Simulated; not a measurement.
A generator proposed this cell of BaFeO3.

```cif
data_structure
_symmetry_space_group_name_H-M 'Cmmm'
_symmetry_Int_Tables_number 65
_cell_length_a 5.5595
_cell_length_b 5.6266
_cell_length_c 3.9604
_cell_angle_alpha 90.000
_cell_angle_beta 90.000
_cell_angle_gamma 90.000
_cell_volume 123.89
loop_
_atom_site_label
_atom_site_type_symbol
_atom_site_symmetry_multiplicity
_atom_site_Wyckoff_symbol
_atom_site_fract_x
_atom_site_fract_y
_atom_site_fract_z
_atom_site_occupancy
Ba1 Ba 2 b 0.50000 0.00000 0.00000 1
Fe1 Fe 2 d 0.00000 0.00000 0.50000 1
O1 O 2 a 0.00000 0.00000 0.00000 1
O2 O 4 f 0.25000 0.25000 0.50000 1
```

Theory: DFT PBE, scalar-relativistic, plane waves, PAW. Plane waves to 420 eV, a k mesh through Γ of 4×4×4 on the computed 5-atom cell and Gaussian smearing (0.10 eV); collinear spin from starting moments 0.0 4.0 0.0 0.0 0.0 μB.

Energies over the elements count from the elements' standard structures at the same level (O₂ as a molecule), with no fitted energy shifts.

**Question.** Estimate its pressure, forces and energy as it stands.

**Answer.** The pressure is -1.2 GPa (the mean over three directions, positive in compression), the largest force is 0.00 eV/Å (symmetry fixes the atoms), and the energy is −1.92 eV/atom against the elements. The shortest distance is 1.98 Å.

**Question.** Is it a good guess?

**Answer.** A fair one: relaxing gains under 0.1 eV/atom (the start's value is from the coarse mesh, so the gain is rough) in 7 ionic steps and ends at −1.91 eV/atom on the finer mesh. The symmetry goes from Cmmm (No. 65) to Pm-3m (No. 221). The end has the cubic perovskite type. The volume per atom shrinks by 0.7 %, from 12.4 to 12.3 Å³. The shortest distance goes from 1.98 Å (Fe–O) to 1.97 Å (Fe–O). Conventional cell: a = 3.947 Å. Ba has 12 O at 2.79 Å and 8 Fe at 3.42 Å; Fe is surrounded by 6 O at 1.97 Å and 8 Ba at 3.42 Å; around O lie 2 Fe at 1.97 Å, 4 Ba at 2.79 Å and 8 O at 2.79 Å.

The last run used collinear spin, a 10×10×10 mesh for its 5-atom cell and Gaussian smearing of 0.10 eV. No Hubbard U is applied to the open shell of Fe. The magnetic state reached may not be the lowest. The relaxation can't lower the symmetry of the start, and the grade says only how near the guess is to its own end. A structure relaxed within its symmetry needn't be a true minimum.

Wall-clock times with 5 atoms in the input, where recorded: PBE single point, 4 s; PBE cell relaxation, 3.3 min. They ran on one thread of Intel Xeon 6975P-C (Granite Rapids). Launch command: `dft run input.yaml --threads 1 --pin off --max-ram 2560MiB --backend cpu --events-out ev --progress --plain --runs-dir out`. The times give a sense of scale, and aren't a controlled comparison. The hosts were shared with other jobs. The program was a development build.
